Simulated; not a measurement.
**Ta3Ge: from a guess to a relaxed structure**

Aim: relax a trial structure of Ta3Ge and see where it ends.

Computed with an electronic-structure code (DFT PBE, scalar-relativistic, plane waves, PAW, unless a step's input says otherwise).

### 1 Starting point

The structure is cubic, space group Pm-3m (No. 221). Conventional cell: a = 4.262 Å, b = 4.262 Å, c = 4.262 Å, α = 90.00°, β = 90.00°, γ = 90.00°. Ta (site symmetry 4/mmm) is surrounded by 8 Ta at 3.01 Å and 4 Ge at 3.01 Å. Around Ge (site symmetry m-3m) lie 12 Ta at 3.01 Å.

Structure file:

```cif
data_structure
_symmetry_space_group_name_H-M 'Pm-3m'
_symmetry_Int_Tables_number 221
_cell_length_a 4.2622
_cell_length_b 4.2622
_cell_length_c 4.2622
_cell_angle_alpha 90.000
_cell_angle_beta 90.000
_cell_angle_gamma 90.000
_cell_volume 77.43
loop_
_atom_site_label
_atom_site_type_symbol
_atom_site_symmetry_multiplicity
_atom_site_Wyckoff_symbol
_atom_site_fract_x
_atom_site_fract_y
_atom_site_fract_z
_atom_site_occupancy
Ta1 Ta 3 d 0.50000 0.00000 0.00000 1
Ge1 Ge 1 b 0.50000 0.50000 0.50000 1
```

Recipe of the guess: species swapped into a database cell of Ho3In (Pm-3m, No. 221), with Ta on the Ho sites and Ge on the In sites. The dimensions are guesses.

### 2 Probe: one point on a coarse mesh

Contents of input.yaml:

```yaml
crystal:
  lattice:
    - [4.26215375, 0.0, 0.0]
    - [0.0, 4.26215375, 0.0]
    - [0.0, 0.0, 4.26215375]
  atoms:
    - { symbol: Ta, position: [0.5, 0.0, 0.0] }
    - { symbol: Ta, position: [0.0, 0.5, 0.0] }
    - { symbol: Ta, position: [0.0, 0.0, 0.5] }
    - { symbol: Ge, position: [0.5, 0.5, 0.5] }
basis:
  ecutwfc: 420
kpoints:
  mp_grid: { grid: [4, 4, 4] }
hamiltonian:
  xc: pbe
scf:
  occupations: { method: gaussian, width: 0.1 }
  lower_state_search: "off"
output:
  forces: true
  stress: true
  eigenvalues: true
```

Run with:

```
$ dft run input.yaml --threads 1 --pin off --max-ram 2560MiB --backend cpu --events-out ev --progress --plain --runs-dir out
```

The program printed (excerpt; [...] marks lines left out):

```text
Warning: RAYON_NUM_THREADS=1 ignored (pool sized by the plan → 1); use --threads N
[...]
Pseudopotentials: kind: paw
Pseudopotential: Ta, paw, valence charge 13, recommended cutoff 420 eV (normal), Ta.paw
Pseudopotential: Ge, paw, valence charge 14, recommended cutoff 420 eV (normal), Ge.paw
Functional definition: PBE
[...]
Crystal: 4 atoms, lattice volume = 77.426 Å³
Basis set: ecut = 420 eV, 1503 PW (Γ), exchange–correlation on 60×60×60 points (8 copies of the dense FFT grid, shifted against one another)
Bands: 32, of which v1, the nominal top of the filled ones, is band 27 counted from 1 (26 counted from 0)
Symmetry: 48 space group operations
Space group: Pm-3m (ITA 221), of the structure as read, at distance tolerance 4.3e-5 Å
k-points: 10 of 64
[...]
SCF iter   1: F=—  HF=-34091.565125 eV  |F-HF|=—  |Δ(HF+E_count)|=         —  Δρ=4.41e-3  dr2=8.60e-3  ethr=1.77e-3  ⟨swp⟩=4.7  Hψ=1261  notcnv=0
[...]
SCF iter   6: F=-34091.564688 eV  HF=-34091.564688 eV  |F-HF|=2.10e-9  |Δ(HF+E_count)|=   1.62e-7  Δρ=1.12e-5  dr2=6.35e-8  ethr=1.89e-10  ⟨swp⟩=6.5  Hψ=1503  notcnv=0
[...]
SCF converged after 6 iterations
Free energy (F): -34091.564688 eV
[...]
E sigma→0 (E₀):  -34091.551286 eV
Entropy (-TS):   -0.026805 eV (-6.701 meV/atom)
Fermi energy:    15.923170 eV
[...]
--- Forces (eV/Å), atoms counted from 1 ---
  atom   1  Ta     0.00000000    -0.00000000     0.00000000
  atom   2  Ta     0.00000000     0.00000000     0.00000000
  atom   3  Ta     0.00000000    -0.00000000     0.00000000
  atom   4  Ge     0.00000000     0.00000000     0.00000000
[...]
--- Stress (GPa, compression-positive) ---
      -15.781039       0.000000       0.000000
        0.000000     -15.781039       0.000000
        0.000000       0.000000     -15.781039
  P = ⅓ Tr σ = -15.7810 GPa (-157.810 kbar)
--- Band table (eV; the first three rows and the last of 10) ---
[...]
```

Run time: 1.6 s. Hardware: 1 thread of Arm Neoverse V2, shared host; peak memory 0.32 GiB.

Read-out: pressure -15.8 GPa, largest force 0.00 eV/Å, gap on this mesh none (metal). A cheap, loose relaxation comes first.

### 3 A loose first relaxation

input.yaml: that of step 2 with these lines changed.

```diff
@@ -23 +23,6 @@
   eigenvalues: true
+relax:
+  adjacent_minimum: "off"
+  f_tol: 0.04
+  max_steps: 70
+  cell: { stress_tol: 0.4 }
```

Run with:

```
$ dft run input.yaml --threads 1 --pin off --max-ram 2560MiB --backend cpu --events-out ev --progress --plain --runs-dir out
```

The program printed:

```text
Warning: RAYON_NUM_THREADS=1 ignored (pool sized by the plan → 1); use --threads N
Engine: dft, aarch64-unknown-linux-gnu
[... 4 set-up lines as earlier in the session ...]
  parameter kappa = 0.804
  parameter beta = 0.06672455060314922
  exchange = pbe_x(kappa = kappa, mu = beta*pi^2/3)
  correlation = pbe_c(beta = beta)
Crystal: 4 atoms, lattice volume = 77.426 Å³
Basis set: ecut = 420 eV, 1503 PW (Γ), exchange–correlation on 60×60×60 points (8 copies of the dense FFT grid, shifted against one another)
Bands: 32, of which v1, the nominal top of the filled ones, is band 27 counted from 1 (26 counted from 0)
[... 2 set-up lines as earlier in the session ...]
k-points: 10 of 64
Non-local potential: Ta, projectors of the file, l = 0: 3, l = 1: 2, l = 2: 2, l = 3: 1
Non-local potential: Ge, projectors of the file, l = 0: 2, l = 1: 2, l = 2: 3, l = 3: 1
PAW form: soft (Blöchl's): semilocal exchange-correlation on the pseudo side does not see the compensation charge
PAW one-centre angular grid: Ta, 590 points (default); XC on 64 Gauss nodes
PAW one-centre angular grid: Ge, 590 points (default); XC on 64 Gauss nodes
Initial density: superposition of atomic densities (neutral atoms: chi_scale 0, normalization atom), corrected by the library's trained network
Initial wavefunctions: pseudopotential atomic-orbital guess
Functional: x = pbe(κ = 0.804, μ = 0.2195149727645171), c = pbe(β = 0.06672455060314922)
SCF iter   1: F=—  HF=-34091.565125 eV  |F-HF|=—  |Δ(HF+E_count)|=         —  Δρ=4.41e-3  dr2=8.60e-3  ethr=1.77e-3  ⟨swp⟩=4.7  Hψ=1261  notcnv=0
preconditioner: auto → Kerker (q_TF=auto, 2.561 Å⁻¹)  [metal: Δε(μ)=0.074 eV  Ē_g=4.788 eV  σ=0.100 eV  W_gap=0.39  n_scr=26 (ndim 8)  ℏωp=18.4 eV  f_vac=0.000  D(μ)=5.46/eV (n_scr^D=56)]
SCF iter   2: F=—  HF=-34091.564791 eV  |F-HF|=—  |Δ(HF+E_count)|=   3.33e-4  Δρ=2.59e-3  dr2=3.48e-3  ethr=1.62e-5  ⟨swp⟩=1.0  Hψ=400  notcnv=0
SCF iter   3: F=—  HF=-34091.564663 eV  |F-HF|=—  |Δ(HF+E_count)|=   1.29e-4  Δρ=3.56e-4  dr2=9.60e-5  ethr=6.57e-6  ⟨swp⟩=2.2  Hψ=410  notcnv=0
SCF iter   4: F=—  HF=-34091.564588 eV  |F-HF|=—  |Δ(HF+E_count)|=   7.41e-5  Δρ=2.20e-4  dr2=3.45e-5  ethr=1.81e-7  ⟨swp⟩=2.0  Hψ=419  notcnv=0
SCF iter   5: F=—  HF=-34091.564689 eV  |F-HF|=—  |Δ(HF+E_count)|=   1.00e-4  Δρ=4.93e-5  dr2=1.27e-6  ethr=6.51e-8  ⟨swp⟩=2.0  Hψ=392  notcnv=0
SCF iter   6: F=-34091.564688 eV  HF=-34091.564688 eV  |F-HF|=2.10e-9  |Δ(HF+E_count)|=   1.62e-7  Δρ=1.12e-5  dr2=6.35e-8  ethr=1.89e-10  ⟨swp⟩=6.5  Hψ=1503  notcnv=0
SCF 1 converged in 6 iterations: F = -34091.564688 eV  dr2 = 6.35e-8
relax step   1: F+E_penalty+E_count = -34091.56468846 eV  Δ(F+E_penalty+E_count) = +0.000e0 eV  max|allowed force component| = 8.086e-30 eV/Å  Δτ_max = 0.0000 Å  P = -15.781 GPa  Ω = 77.426 Å³  (6 SCF iters, dr2 threshold 1.00e-7 eV, accepted)
Crystal: 4 atoms, lattice volume = 66.646 Å³
Basis set: ecut = 420 eV, 1309 PW (Γ), exchange–correlation on 60×60×60 points (8 copies of the dense FFT grid, shifted against one another)
Initial density: handed on by an earlier stage of this run
Initial wavefunctions: those handed on with the density
iter 1 solved again at ethr=1.98e-4 eV; its pass at ethr=3.10e-3 eV (dr2=1.05e-1 eV) is discarded
SCF iter   1: F=—  HF=-34091.920013 eV  |F-HF|=—  |Δ(HF+E_count)|=         —  Δρ=7.99e-3  dr2=1.02e-1  ethr=1.98e-4  ⟨swp⟩=1.1  Hψ=1698  notcnv=0
preconditioner: auto → Kerker (q_TF=auto, 2.626 Å⁻¹)  [metal: Δε(μ)=0.023 eV  Ē_g=12.455 eV  σ=0.100 eV  W_gap=0.13  n_scr=18 (ndim 8)  ℏωp=24.5 eV  f_vac=0.000  D(μ)=5.09/eV (n_scr^D=56)]
SCF iter   2: F=—  HF=-34091.904822 eV  |F-HF|=—  |Δ(HF+E_count)|=   1.52e-2  Δρ=4.77e-3  dr2=3.78e-2  ethr=1.93e-4  ⟨swp⟩=2.0  Hψ=351  notcnv=0
SCF iter   3: F=—  HF=-34091.895762 eV  |F-HF|=—  |Δ(HF+E_count)|=   9.06e-3  Δρ=1.66e-3  dr2=2.59e-3  ethr=7.13e-5  ⟨swp⟩=2.0  Hψ=462  notcnv=0
SCF iter   4: F=—  HF=-34091.894074 eV  |F-HF|=—  |Δ(HF+E_count)|=   1.69e-3  Δρ=4.95e-4  dr2=1.92e-4  ethr=4.89e-6  ⟨swp⟩=2.0  Hψ=467  notcnv=0  defer=1
SCF iter   5: F=—  HF=-34091.894060 eV  |F-HF|=—  |Δ(HF+E_count)|=   1.49e-5  Δρ=1.11e-4  dr2=8.21e-6  ethr=3.62e-7  ⟨swp⟩=2.0  Hψ=464  notcnv=0  defer=1
SCF iter   6: F=-34091.894056 eV  HF=-34091.894056 eV  |F-HF|=1.49e-7  |Δ(HF+E_count)|=   3.62e-6  Δρ=1.97e-5  dr2=2.70e-7  ethr=7.55e-10  ⟨swp⟩=4.5  Hψ=1520  notcnv=0
SCF 2 converged in 6 iterations: F = -34091.894056 eV  dr2 = 2.70e-7
relax step   2: F+E_penalty+E_count = -34091.89405581 eV  Δ(F+E_penalty+E_count) = -3.294e-1 eV  max|allowed force component| = 7.231e-30 eV/Å  Δτ_max = 0.0000 Å  P = +9.302 GPa  Ω = 66.646 Å³  energy of the carried Pulay correction = +3.402e-3 eV  (6 SCF iters, dr2 threshold 4.00e-7 eV, accepted)
Crystal: 4 atoms, lattice volume = 70.274 Å³
Basis set: ecut = 420 eV, 1357 PW (Γ), exchange–correlation on 60×60×60 points (8 copies of the dense FFT grid, shifted against one another)
iter 1 solved again at ethr=3.08e-5 eV; its pass at ethr=3.10e-3 eV (dr2=1.63e-2 eV) is discarded
SCF iter   1: F=—  HF=-34091.981409 eV  |F-HF|=—  |Δ(HF+E_count)|=         —  Δρ=3.02e-3  dr2=1.60e-2  ethr=3.08e-5  ⟨swp⟩=1.1  Hψ=1771  notcnv=0
preconditioner: auto → Kerker (q_TF=auto, 2.603 Å⁻¹)  [metal: Δε(μ)=0.054 eV  Ē_g=5.244 eV  σ=0.100 eV  W_gap=0.28  n_scr=18 (ndim 8)  ℏωp=19.3 eV  f_vac=0.000  D(μ)=5.42/eV (n_scr^D=80)]
SCF iter   2: F=—  HF=-34091.979047 eV  |F-HF|=—  |Δ(HF+E_count)|=   2.36e-3  Δρ=1.78e-3  dr2=5.80e-3  ethr=3.02e-5  ⟨swp⟩=2.0  Hψ=356  notcnv=0
SCF iter   3: F=—  HF=-34091.977570 eV  |F-HF|=—  |Δ(HF+E_count)|=   1.48e-3  Δρ=5.26e-4  dr2=3.36e-4  ethr=1.09e-5  ⟨swp⟩=2.0  Hψ=462  notcnv=0
SCF iter   4: F=—  HF=-34091.977406 eV  |F-HF|=—  |Δ(HF+E_count)|=   1.64e-4  Δρ=1.56e-4  dr2=2.59e-5  ethr=6.35e-7  ⟨swp⟩=2.0  Hψ=459  notcnv=0
SCF iter   5: F=—  HF=-34091.977405 eV  |F-HF|=—  |Δ(HF+E_count)|=   2.58e-7  Δρ=3.76e-5  dr2=1.26e-6  ethr=4.88e-8  ⟨swp⟩=2.0  Hψ=466  notcnv=0
SCF iter   6: F=-34091.977405 eV  HF=-34091.977405 eV  |F-HF|=2.63e-8  |Δ(HF+E_count)|=   4.12e-7  Δρ=7.76e-6  dr2=5.50e-8  ethr=7.55e-10  ⟨swp⟩=5.8  Hψ=1280  notcnv=0
SCF 3 converged in 6 iterations: F = -34091.977405 eV  dr2 = 5.50e-8
relax step   3: F+E_penalty+E_count = -34091.97740494 eV  Δ(F+E_penalty+E_count) = -8.335e-2 eV  max|allowed force component| = 2.314e-29 eV/Å  Δτ_max = 0.0000 Å  P = -1.372 GPa  Ω = 70.274 Å³  energy of the carried Pulay correction = +2.202e-3 eV  (6 SCF iters, dr2 threshold 4.00e-7 eV, accepted)
Crystal: 4 atoms, lattice volume = 69.770 Å³
iter 1 solved again at ethr=4.86e-7 eV; its pass at ethr=3.10e-3 eV (dr2=2.57e-4 eV) is discarded
SCF iter   1: F=—  HF=-34091.979876 eV  |F-HF|=—  |Δ(HF+E_count)|=         —  Δρ=3.97e-4  dr2=2.72e-4  ethr=4.86e-7  ⟨swp⟩=2.1  Hψ=1554  notcnv=0
preconditioner: auto → Kerker (q_TF=auto, 2.606 Å⁻¹)  [metal: Δε(μ)=0.054 eV  Ē_g=5.252 eV  σ=0.100 eV  W_gap=0.28  n_scr=18 (ndim 8)  ℏωp=19.4 eV  f_vac=0.000  D(μ)=5.39/eV (n_scr^D=80)]
SCF iter   2: F=—  HF=-34091.979847 eV  |F-HF|=—  |Δ(HF+E_count)|=   2.89e-5  Δρ=2.35e-4  dr2=9.93e-5  ethr=4.86e-7  ⟨swp⟩=2.1  Hψ=372  notcnv=0
SCF iter   3: F=—  HF=-34091.979822 eV  |F-HF|=—  |Δ(HF+E_count)|=   2.49e-5  Δρ=7.22e-5  dr2=6.13e-6  ethr=1.87e-7  ⟨swp⟩=2.0  Hψ=462  notcnv=0
SCF iter   4: F=—  HF=-34091.979818 eV  |F-HF|=—  |Δ(HF+E_count)|=   3.51e-6  Δρ=2.14e-5  dr2=4.59e-7  ethr=1.16e-8  ⟨swp⟩=2.0  Hψ=459  notcnv=0
iter 5 did not close the SCF: its close was put off for the readings that it lacked (scf_convergence_deferred on its scf_iter line)
SCF iter   5: F=-34091.979818 eV  HF=-34091.979818 eV  |F-HF|=1.06e-8  |Δ(HF+E_count)|=   1.14e-8  Δρ=4.66e-6  dr2=1.80e-8  ethr=8.67e-10  ⟨swp⟩=2.0  Hψ=462  notcnv=0
SCF iter   6: F=-34091.979818 eV  HF=-34091.979818 eV  |F-HF|=3.57e-10  |Δ(HF+E_count)|=   6.50e-9  Δρ=9.76e-7  dr2=8.78e-10  ethr=3.40e-11  ⟨swp⟩=2.0  Hψ=906  notcnv=0
SCF 4 converged in 6 iterations: F = -34091.979818 eV  dr2 = 8.78e-10
relax step   4: F+E_penalty+E_count = -34091.97981824 eV  Δ(F+E_penalty+E_count) = -2.413e-3 eV  max|allowed force component| = 1.190e-29 eV/Å  Δτ_max = 0.0000 Å  P = -0.051 GPa  Ω = 69.770 Å³  energy of the carried Pulay correction = +2.365e-3 eV  (6 SCF iters, dr2 threshold 4.00e-7 eV, accepted)
Initial wavefunctions: pseudopotential atomic-orbital guess (no wavefunctions were taken with the density)
iter 1 solved again at ethr=3.82e-9 eV; its pass at ethr=3.10e-3 eV (dr2=2.03e-6 eV) is discarded
SCF iter   1: F=—  HF=-34091.977986 eV  |F-HF|=—  |Δ(HF+E_count)|=         —  Δρ=1.30e-4  dr2=1.36e-6  ethr=3.82e-9  ⟨swp⟩=4.2  Hψ=2304  notcnv=0
preconditioner: auto → Kerker (q_TF=auto, 2.606 Å⁻¹)  [metal: Δε(μ)=0.054 eV  Ē_g=5.255 eV  σ=0.100 eV  W_gap=0.28  n_scr=18 (ndim 8)  ℏωp=19.4 eV  f_vac=0.000  D(μ)=5.39/eV (n_scr^D=80)]
SCF iter   2: F=—  HF=-34091.978001 eV  |F-HF|=—  |Δ(HF+E_count)|=   1.45e-5  Δρ=7.51e-5  dr2=7.56e-7  ethr=2.57e-9  ⟨swp⟩=2.2  Hψ=437  notcnv=0
SCF iter   3: F=—  HF=-34091.978002 eV  |F-HF|=—  |Δ(HF+E_count)|=   6.89e-7  Δρ=2.35e-5  dr2=8.20e-8  ethr=1.43e-9  ⟨swp⟩=2.4  Hψ=487  notcnv=0
SCF iter   4: F=—  HF=-34091.978002 eV  |F-HF|=—  |Δ(HF+E_count)|=   3.23e-8  Δρ=3.45e-6  dr2=3.90e-9  ethr=1.55e-10  ⟨swp⟩=2.6  Hψ=600  notcnv=0
iter 5 did not close the SCF: its close was put off for the readings that it lacked (scf_convergence_deferred on its scf_iter line)
SCF iter   5: F=-34091.978002 eV  HF=-34091.978002 eV  |F-HF|=7.28e-12  |Δ(HF+E_count)|=   1.46e-9  Δρ=3.26e-7  dr2=3.09e-11  ethr=7.37e-12  ⟨swp⟩=2.0  Hψ=444  notcnv=0
SCF iter   6: F=-34091.978002 eV  HF=-34091.978002 eV  |F-HF|=7.28e-12  |Δ(HF+E_count)|=  7.28e-12  Δρ=5.64e-8  dr2=1.89e-12  ethr=1.00e-12  ⟨swp⟩=2.0  Hψ=820  notcnv=0
SCF 5 converged in 6 iterations: F = -34091.978002 eV  dr2 = 1.89e-12
relax step   5: F+E_penalty+E_count = -34091.97800169 eV  Δ(F+E_penalty+E_count) = +1.817e-3 eV  max|allowed force component| = 9.664e-30 eV/Å  Δτ_max = 0.0000 Å  P = -0.078 GPa  Ω = 69.770 Å³  stress off target by 7.85e-2 GPa  SCF on the basis re-selected at this cell (its energy is not comparable with the rows above)  (6 SCF iters)
basis re-selected at this cell: Δ(F+E_penalty+E_count) = +1.817e-3 eV, ΔP = -0.028 GPa vs the last step (what re-selecting the basis moved, of the pressure what is left beyond the Pulay correction that the steps carried, after the strain that the cell walked since its last selection, with what the two solves' SCF thresholds leave and, on support functions, any second-order correction that the steps lacked; it is no measure of the basis error at this ecutwfc). This SCF's stress stands 7.85e-2 GPa from its target on what of the cell is left free (relax.cell.stress_tol is 4.00e-1 GPa) and its largest allowed force component is 9.66e-30 eV/Å (relax.f_tol is 4.00e-2 eV/Å): within both
SCF converged after 6 iterations
Free energy (F): -34091.978002 eV
Harris-Foulkes:  -34091.978002 eV  (|F-HF|=7.28e-12)
Internal energy: -34091.951058 eV  (E = F + TS)
E sigma→0 (E₀):  -34091.964530 eV
Entropy (-TS):   -0.026944 eV (-6.736 meV/atom)
Fermi energy:    17.955176 eV
--- Per-component energies (eV) ---
  E_band       = -373.771600
  E_kinetic    = 1211.602626
  E_local      = -3664.285230  (includes V_loc(G=0)·N_el)
  E_nonlocal   = 464.118878
  E_hartree    = 1474.273883
  E_xc         = -731.778416
  E_vxc        = -678.038620  (∫ρ·V_xc dr)
  E_paw        = -27211.944574  (= ΣΔE_a)
  E_vpaw       = -655.717660  (= ΣTr[D̂ρ^β])
  E_aug_tail   = 0.000669  (compensation charges beyond the density's cutoff)
  E_ewald      = -5633.938893
  E_smearing   = -0.026944  (= −TS)
  E_closure    = 0.000000  (closes the sum)
  Σ components = -34091.978002   (vs F -34091.978002, Δ=0.00e0)
--- Forces (eV/Å), atoms counted from 1 ---
  atom   1  Ta     0.00000000     0.00000000    -0.00000000
  atom   2  Ta    -0.00000000     0.00000000    -0.00000000
  atom   3  Ta    -0.00000000     0.00000000    -0.00000000
  atom   4  Ge    -0.00000000     0.00000000     0.00000000
  max |Σ_I F_I| component: 1.18e-29 eV/Å
--- Stress (GPa, compression-positive) ---
       -0.078465      -0.000000       0.000000
       -0.000000      -0.078465      -0.000000
        0.000000      -0.000000      -0.078465
  P = ⅓ Tr σ = -0.0785 GPa (-0.785 kbar)
--- Band table (eV; the first three rows and the last of 10) ---
  k-point 0: bands = ["-49.6706", "-49.5490", "-49.5490", "-16.5897", "-16.5897", "-16.5897", "-16.1179", "-16.1179", "-16.1179", "-15.7019", "-15.7019", "-15.7019", "-6.4047", "-6.4047", "-6.4047", "-6.3992", "-6.3992", "6.8706", "12.4088", "14.5165", "14.5165", "15.1655", "15.1655", "15.1655", "17.1373", "17.1373", "17.1373", "19.9145", "19.9145", "19.9145", "20.5994", "22.4844"]
  k-point 1: bands = ["-49.6551", "-49.5644", "-49.5488", "-16.5221", "-16.5221", "-16.4873", "-16.1453", "-16.1453", "-16.1284", "-15.8371", "-15.7495", "-15.7495", "-6.4046", "-6.4014", "-6.4014", "-6.3966", "-6.3961", "7.4850", "12.5193", "13.6858", "14.9964", "14.9964", "15.3159", "15.4483", "17.2070", "17.2070", "17.2282", "19.2189", "20.8076", "20.8076", "21.0107", "21.3084"]
  k-point 2: bands = ["-49.6300", "-49.5895", "-49.5487", "-16.4259", "-16.4259", "-16.3023", "-16.2007", "-16.2007", "-16.1388", "-16.0547", "-15.7977", "-15.7977", "-6.4044", "-6.3981", "-6.3981", "-6.3941", "-6.3929", "8.4657", "11.1774", "14.3979", "14.7560", "14.7560", "15.8347", "16.6482", "17.9020", "17.9020", "18.1891", "18.4731", "19.0805", "19.8755", "19.8755", "20.0187"]
  k-point 9: bands = ["-49.5889", "-49.5889", "-49.5889", "-16.7808", "-16.5858", "-16.5858", "-16.5858", "-15.8283", "-15.8283", "-15.8283", "-15.6606", "-15.6606", "-6.4061", "-6.4061", "-6.4061", "-6.3908", "-6.3908", "8.5123", "13.8958", "13.8958", "13.8958", "15.3389", "15.3389", "15.3389", "17.9698", "17.9698", "17.9698", "19.0061", "19.6006", "19.6006", "19.6006", "20.8679"]
--- Relaxed structure (4 steps of the walk, 4 accepted, 1 SCFs on fresh bases) ---
  F+E_penalty+E_count = -34091.97800169 eV   max|allowed force component| = 9.664e-30 eV/Å   (the final SCF, on the basis selected at the relaxed cell)
  cell:  # Å, volume = 69.7698 Å³
    - [4.116761792914136, 4.49383653690355e-34, 1.1555579666323415e-33]
    - [1.2197556314452493e-33, 4.1167617929141365, 1.2839532962581572e-34]
    - [1.2839532962581573e-33, 1.2839532962581572e-34, 4.1167617929141365]
  atoms:
    - { symbol: Ta, position: [0.5, -8.237173035949188e-36, 9.413912041079557e-37] }
    - { symbol: Ta, position: [-1.9533867485244454e-35, 0.5, 9.413912041084074e-37] }
    - { symbol: Ta, position: [-3.5537517955086265e-35, 5.883695025676033e-36, 0.5] }
    - { symbol: Ge, position: [0.5, 0.5, 0.5] }
```

It took 8.3 s on 1 thread of Arm Neoverse V2, shared host; peak memory 0.33 GiB.

The steps of the relaxation:

```
step  E - E(step 1) (eV/cell)  largest force component (eV/Å)  pressure (GPa)  volume (Å³)
   1                   0.0000                          0.0000          -15.78        77.43
   2                  -0.3294                          0.0000            9.30        66.65
   3                  -0.4127                          0.0000           -1.37        70.27
   4                  -0.4151                          0.0000           -0.05        69.77
   5                  -0.4133                          0.0000           -0.08        69.77
```

Step 1 is the start. Step 5 repeats the geometry before it on a plane-wave basis chosen anew for that cell, so its energy need not be comparable with the rows above.

|  | before | after | change |
| --- | --- | --- | --- |
| a (Å) | 4.262 | 4.117 | -3.4 % |
| b (Å) | 4.262 | 4.117 | -3.4 % |
| c (Å) | 4.262 | 4.117 | -3.4 % |
| volume (Å³/atom) | 19.36 | 17.44 | -9.9 % |
| shortest distance (Å) | 3.014 | 2.911 | -3.4 % |
| space group (0.01 Å) | Pm-3m | Pm-3m | same |

Forces and stress were held to the start's 48 operations: a distortion of lower symmetry was not tested.

(Part 1 of 2 ends here.)
